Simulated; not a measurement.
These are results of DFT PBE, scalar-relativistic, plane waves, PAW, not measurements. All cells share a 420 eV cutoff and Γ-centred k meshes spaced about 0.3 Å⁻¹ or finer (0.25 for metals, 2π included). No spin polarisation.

These are static total energies at zero pressure.

Two relaxed structures of Ta2B2C3:

1.

```cif
data_structure
_symmetry_space_group_name_H-M 'C2/m'
_symmetry_Int_Tables_number 12
_cell_length_a 8.1324
_cell_length_b 2.8752
_cell_length_c 6.3816
_cell_angle_alpha 90.000
_cell_angle_beta 106.371
_cell_angle_gamma 90.000
_cell_volume 143.17
loop_
_atom_site_label
_atom_site_type_symbol
_atom_site_symmetry_multiplicity
_atom_site_Wyckoff_symbol
_atom_site_fract_x
_atom_site_fract_y
_atom_site_fract_z
_atom_site_occupancy
Ta1 Ta 4 i 0.58504 0.00000 0.74686 1
B1 B 4 i 0.59937 0.50000 0.09619 1
C1 C 2 c 0.00000 0.00000 0.50000 1
C2 C 4 i 0.82370 0.50000 0.84253 1
```

2.

```cif
data_structure
_symmetry_space_group_name_H-M 'P-3m1'
_symmetry_Int_Tables_number 164
_cell_length_a 2.8779
_cell_length_b 2.8779
_cell_length_c 10.8370
_cell_angle_alpha 90.000
_cell_angle_beta 90.000
_cell_angle_gamma 120.000
_cell_volume 77.73
loop_
_atom_site_label
_atom_site_type_symbol
_atom_site_symmetry_multiplicity
_atom_site_Wyckoff_symbol
_atom_site_fract_x
_atom_site_fract_y
_atom_site_fract_z
_atom_site_occupancy
Ta1 Ta 2 d 0.33333 0.66667 0.12986 1
B1 B 2 c 0.00000 0.00000 0.30359 1
C1 C 2 d 0.33333 0.66667 0.70188 1
C2 C 1 a 0.00000 0.00000 0.00000 1
```

Question: Which is lower in energy, and by how much?

Answer: Cell 2 is lower, by 78 meV/atom. Cell 1 has space group C2/m (No. 12), 10.2 Å³/atom and no gap on its mesh; cell 2 has space group P-3m1 (No. 164), 11.1 Å³/atom and no gap. Counting C atoms around B and Ta (those within 1.25 times the shortest such distance or 1.15 times the sum of covalent radii, 1.27 where that leaves under three; a plus sign parts nearer from farther groups), cell 1 has Ta 2+4, B 2 and cell 2 has Ta 3+3, B 3. Cell 1 holds B–B pairs (shortest 1.73 Å); in cell 2 the shortest B–B distance is 2.88 Å. Both come from trial cells of a structure search.

These runs have no spin–orbit coupling, which can matter for Ta. With atoms moved at random, cell 1 and cell 2 came back.

Wall times, where recorded: PBE cell relaxation (2 runs, 7 atoms), 24 s to 3 min each on one thread; PBE phonon run, 8.3 min on 3 threads. They ran on Arm Neoverse V1. Launch command of the longest: `dft run input.yaml --threads 3 --pin off --max-ram 7680MiB --backend cpu --events-out ev --progress --plain --runs-dir out`. Each time covers all that its run computed. The hosts were shared, and the program was a development build.
